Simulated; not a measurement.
The numbers come from plane-wave PAW DFT: PBE, no spin polarisation, 420 eV, 5×3×5 Γ-centred k points, fermi-dirac occupations (width 0.1331 eV). Nothing was relaxed.

Computed maps in the lattice plane spanned by a (left to right, 4.12 Å, 12 points from zero) and b (bottom to top, 8.23 Å, 25 points from zero), 90° apart, at height 0.500 along c. The fields are smooth PAW ones with compensation charges, not the true ones near nuclei.

Valence density. Digits on a logarithmic scale: 0 up to 0.03 e/Å³, each further digit a factor of 1.6, 9 from 1.3 e/Å³ up:
```
689998656665
799999755555
799999765556
799999765556
689998655555
668886666766
666666679997
755555799999
765556799999
765556799999
655555699999
666666678987
678987666666
699999655555
799999765556
799999765556
799999755555
679997666666
666766668886
655555689998
765556799999
765556799999
755555799999
656665689998
667776667776
```

ELF. Ten even steps from '0' (0.26) to '9' (0.68):
```
015651001110
059995011111
179997110001
069996011011
026862001110
001210000000
001110003530
011111048984
110001169996
111011169996
011111038983
000000002320
002320000000
038983011111
169996111011
169996110001
048984011111
003530001110
000000001210
001110026862
011011069996
110001179997
011111059995
001110015651
000100000100
```

Task: The cell is YbGe$_{2}$Pt$_{2}$. Which atoms lie within 0.2 Å of this plane, and where (fractions of a and b)?

Result: Pt at (0.75, 0.12), Pt at (0.75, 0.62), Pt at (0.25, 0.38), Pt at (0.25, 0.88). The whole cell:
```xyz
10
Lattice="0.0000 4.1171 0.0000 8.2343 0.0000 0.0000 2.0586 2.0586 -4.8638" Properties=species:S:1:pos:R:3 pbc="T T T"
Pt    2.0586    4.1171   -2.4319
Pt    6.1757    4.1171   -2.4319
Pt    4.1171    2.0586   -2.4319
Pt    8.2343    2.0586   -2.4319
Yb    0.0000    0.0000    0.0000
Yb    4.1171    0.0000    0.0000
Ge    2.0586    2.0586   -1.2160
Ge    6.1757    2.0586   -1.2160
Ge    4.1171    4.1171   -3.6479
Ge    8.2343    4.1171   -3.6479
```

Origin: a known structure type with other elements, at an estimated volume, so it need not be a known compound. Caveats: no spin polarisation, so a magnetic state may lie lower; the k mesh is coarse if the cell is a metal; atoms or cell far from equilibrium; f levels without a U or exact exchange are poorly placed.

Timing: the run behind this (10 atoms in its input) took 2.1 min (wall time) on one thread of Intel Xeon 6975P-C (Granite Rapids). The command was `dft run input.yaml --threads 1 --pin off --max-ram 2560MiB --backend cpu --events-out ev --progress --plain --runs-dir out`. The host was shared with other jobs. The program was a development build.
